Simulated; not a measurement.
InGaN2 as one 4-atom ordering (P3m1) on the wurtzite lattice (r2SCAN geometry), in the program:

Space group P3m1 (No. 156). a = 3.359 Å, b = 3.359 Å, c = 5.505 Å, α = 90.00°, β = 90.00°, γ = 120.00°

| atom | site | symmetry | x | y | z |
| --- | --- | --- | --- | --- | --- |
| Ga | 1b | 3m. | 0.3333 | 0.6667 | 0.0024 |
| In | 1c | 3m. | 0.6667 | 0.3333 | 0.5003 |
| N | 1b | 3m. | 0.3333 | 0.6667 | 0.3517 |
| N | 1c | 3m. | 0.6667 | 0.3333 | 0.8956 |

G0W0@r2SCAN with 202 empty bands, a screening cutoff of 140 eV and a 6×6×2 mesh (PAW, contour deformation) gives 1.074 eV over the mesh points, from an r2SCAN gap of 0.668 eV; it sums over 220 bands with 197 plane waves in the screening and a wave cutoff of 500 eV. G0W0 here is at a finite number of bands, screening cutoff and k mesh, not at the basis limit. The calculation is spin-unpolarised, and the structure need not be a phase that has been made.

Q: Another run gave a Kohn-Sham gap of 0.700 eV and a G0W0 gap of 1.151 eV, summing over 220 bands with 197 plane waves in the screening and a wave cutoff of 1252 eV. What was changed?

A: Potentials of the kind norm-conserving. The wave cutoff gives it away.

Q: Estimate the gap with frequency model Godby-Needs pole.

A: 1.059 eV (-0.015 eV), from a Kohn-Sham gap of 0.668 eV.

Q: Estimate the gap with starting point HSE06.

A: 1.561 eV (+0.487 eV), from a Kohn-Sham gap of 1.414 eV.

Q: Another run gave a Kohn-Sham gap of 0.668 eV and a G0W0 gap of 1.091 eV, summing over 389 bands with 373 plane waves in the screening and a wave cutoff of 500 eV. What was changed?

A: Empty bands 371, screening cutoff 210 eV. The counts of bands and plane waves show it.

No spin-orbit coupling is included; it can move band edges with weight on the heavy atoms by tenths of an eV.

With a shallow d shell on the cation, G0W0 converges slowly in bands and cutoff, so these values are in doubt.

Cost: 5 timed runs behind this (inputs of 4 atoms) took 2.2 to 9.7 min of wall time each (median 3.4 min), on 2 threads of Arm Neoverse V1. Launch command: `dft run input.yaml --threads 2 --pin off --max-ram 3686MiB --backend cpu --events-out ev --progress --plain --runs-dir out`. The hosts were shared with other jobs. The program was a development build.
